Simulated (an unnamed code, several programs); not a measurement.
MgS built on the h-MgO prototype, relaxed with r2SCAN in the unnamed code (plane waves, PAW): the symmetry is P6_3/mmc (No. 194, hexagonal); conventional cell a = 4.296 Å, c = 5.285 Å, 21.11 Å³ an atom. Around Mg lie 5 S at 2.48–2.64 Å; around S lie 5 Mg at 2.48–2.64 Å. The cell was then scaled with its shape and fractional coordinates held, which makes it stiffer than a relaxed compression. Values at 0 K without nuclear motion; spin polarisation is off, and the phase may be a hypothetical one.

```
V (Å³/atom)  E (meV/atom)
     19.847         16.99
     20.480          4.03
     21.113          0.00
     22.380         13.89
```

Q: Pass a cubic E = c₀ + c₁u + c₂u² + c₃u³, with u = V − 20.955 Å³, through these points.

A: c₀ = 0.24, c₁ = -3.055, c₂ = 10.005, c₃ = -0.7985 (meV and Å³).

Q: Where is the minimum, and what bulk modulus follows?

A: dE/du = 0 at u = +0.156, so V₀ = 21.11 Å³. B = V₀ d²E/dV² = 21.11 × (2c₂ + 6c₃u) = 21.11 × 19.266 = 407 meV/Å³, and 1 meV/Å³ is 0.16022 GPa: 65 GPa. A third-order Birch-Murnaghan fit to all five points gives 21.11 Å³ and 65 GPa.

Q: Predict the energy and the pressure at the withheld volume, 21.747 Å³.

A: With u = +0.792: E ≈ 3.70 meV and P = −dE/dV ≈ -1.81 GPa. The run gives 3.64 meV and, from its stress, -1.80 GPa.

Timing: 5 of the runs behind this (r2SCAN single point; inputs of 4 atoms) needed 2.9 to 3.1 s of wall time each (median 3 s), on 2 threads of Arm Neoverse V1. Launch command: `dft run input.yaml --threads 2 --pin off --max-ram 2764MiB --backend cpu --events-out ev --progress --plain --runs-dir out`. The hosts were shared with other jobs. The unnamed code was a development build.
